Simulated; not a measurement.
Structure: Al₂InSb₃ as one 6-atom ordering (I-4m2) on the zincblende lattice, at its r2SCAN minimum. Space group I-4m2 (No. 119), tetragonal; a = 4.451 Å, c = 18.925 Å in the conventional setting, 31.25 Å³ an atom. Al is surrounded by 4 Sb at 2.68–2.69 Å; Sb is surrounded by 4 Al at 2.69 Å; Sb is surrounded by 2 Al at 2.68 Å and 2 In at 2.81 Å; In is surrounded by 4 Sb at 2.81 Å.

```cif
data_structure
_symmetry_space_group_name_H-M 'I-4m2'
_symmetry_Int_Tables_number 119
_cell_length_a 4.4513
_cell_length_b 4.4513
_cell_length_c 18.9250
_cell_angle_alpha 90.000
_cell_angle_beta 90.000
_cell_angle_gamma 90.000
_cell_volume 374.98
loop_
_atom_site_label
_atom_site_type_symbol
_atom_site_symmetry_multiplicity
_atom_site_Wyckoff_symbol
_atom_site_fract_x
_atom_site_fract_y
_atom_site_fract_z
_atom_site_occupancy
Al1 Al 4 e 0.50000 0.50000 0.33025 1
Sb1 Sb 2 d 0.50000 0.00000 0.25000 1
Sb2 Sb 4 f 0.00000 0.50000 0.09060 1
In1 In 2 b 0.50000 0.50000 0.00000 1
```

The questions ask for values computed with a PAW code on this geometry. These are computed values for a non-magnetic cell that may be hypothetical; none is a measurement.

(1) What gap does PBE give, and where are the band edges?

(2) What does PBE+SOC give for the gap (8×8×8 mesh)?

(3) Estimate the gap with r2SCAN on 8×8×8.

(4) How does the gap change from PBE to HSE06 (6×6×6)?

(5) Going by these computed values, what does each step up buy?

## Answers

(1) The PBE gap is direct at Γ: 0.75 eV.

(2) PBE+SOC gives a direct gap of 0.54 eV at Γ. The gap differs by -0.21 eV from PBE's.

(3) The r2SCAN gap is direct at Γ: 1.24 eV. The gap differs by +0.49 eV from PBE's.

(4) With HSE06 the gap is 1.47 eV and direct, at Γ. The gap differs by +0.72 eV from PBE's.

(5) r2SCAN covers 68 % of the step from PBE to HSE06, while HSE06 needs about 25 times r2SCAN's cost (on a coarser mesh). For gaps to 0.1 eV, spin-orbit coupling (up to 0.21 eV here) has to be included. All these functionals give a gap of the same kind, direct.

Only the levels marked +SOC include spin-orbit coupling.

Time and hardware: 6 timed runs behind this (inputs of 6 atoms) took 18 s to 11 min of wall time each (median 53 s), on 4 threads of AMD EPYC 7R43 (Zen 3). Of these: PBE band structure, 18 s; r2SCAN single point, 26 s; PBE relaxation, 49 s; r2SCAN relaxation, 80 s; HSE06 single point, 11 min. Launch command: `dft run input.yaml --threads 4 --pin off --max-ram 6451MiB --backend cpu --events-out ev --progress --plain --runs-dir out`. This isn't a like-for-like benchmark. The hosts were shared, and the program was a development build.
